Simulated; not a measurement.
## Bi started on a Si site next to H started in the widest void in α-quartz SiO2, 73 atoms, charge +1

All numbers come from an electronic-structure code (PAW, plane waves, no spin–orbit coupling) at the single k point (¼, ¼, ¼) without its symmetry partners. The atoms were relaxed with PBEsol in a fixed cell; other functionals are single points on those atoms unless said otherwise. The valence top and gap of the host come from its small cell on a dense mesh, with the band extrema sought between the mesh points, lined up by the mean potential, PBEsol gap 5.72 eV, HSE06 gap 7.67 eV. The charge correction uses an assumed dielectric constant of 4.5.

Cell: a = 9.902 Å, b = 9.902 Å, c = 10.886 Å, α = 90.00°, β = 90.00°, γ = 120.00°.

Nearest atoms after relaxation, from the placed atom (for vacancies from the middle of the vacant sites): O at 2.06 Å, O at 2.07 Å, O at 2.08 Å, O at 2.11 Å, Si at 3.23 Å, Si at 3.25 Å, Si at 3.30 Å, O at 3.32 Å.

Chemical potentials μ are those of reference phases of the elements at zero temperature by the same functional (the usual solids, diamond for C, grey Sn, and the molecules H2, N2, O2, F2, Cl2, Br2 and S8).

| functional | E(defect) − E(host) − Σ nμ + q·E_VBM (eV) | monopole (eV) | alignment (eV) | formation energy at E_F = VBM (eV) | moment (μB) | wall time, shared host |
| --- | --- | --- | --- | --- | --- | --- |
| PBEsol | 5.13 | 0.47 | 0.21 | 5.81 | 1.0 | 5 min on 8 threads of Neoverse-V2 (relaxation) |
| HSE06 | 5.00 | 0.47 | 0.22 | 5.69 | 1.0 | 9.1 min on 8 threads of Neoverse-V2 |

HSE06 one-electron levels near the gap (the ten most localised at most), from the host's valence top, not corrected for the charge's images:

| level (eV) | spin | filling | atoms sharing it | element of the atom with most weight |
| --- | --- | --- | --- | --- |
| -0.15 | up | 1.00 | 27.3 | spread |
| -0.13 | down | 1.00 | 25.9 | spread |
| -0.02 | up | 1.00 | 24.8 | spread |
| 0.09 | down | 1.00 | 27.0 | spread |
| 0.10 | up | 1.00 | 19.7 | O |
| 0.13 | up | 1.00 | 17.3 | O |
| 0.22 | down | 1.00 | 22.6 | spread |
| 0.27 | down | 1.00 | 12.3 | O |
| 1.97 | up | 1.00 | 6.1 | Bi |
| 3.78 | down | 0.00 | 5.9 | Bi |

All elements are taken at their own reference at once; growth conditions shift these energies, within the limits that competing phases set.

One k point and a cell of this size can leave errors of several tenths of an eV in such numbers.
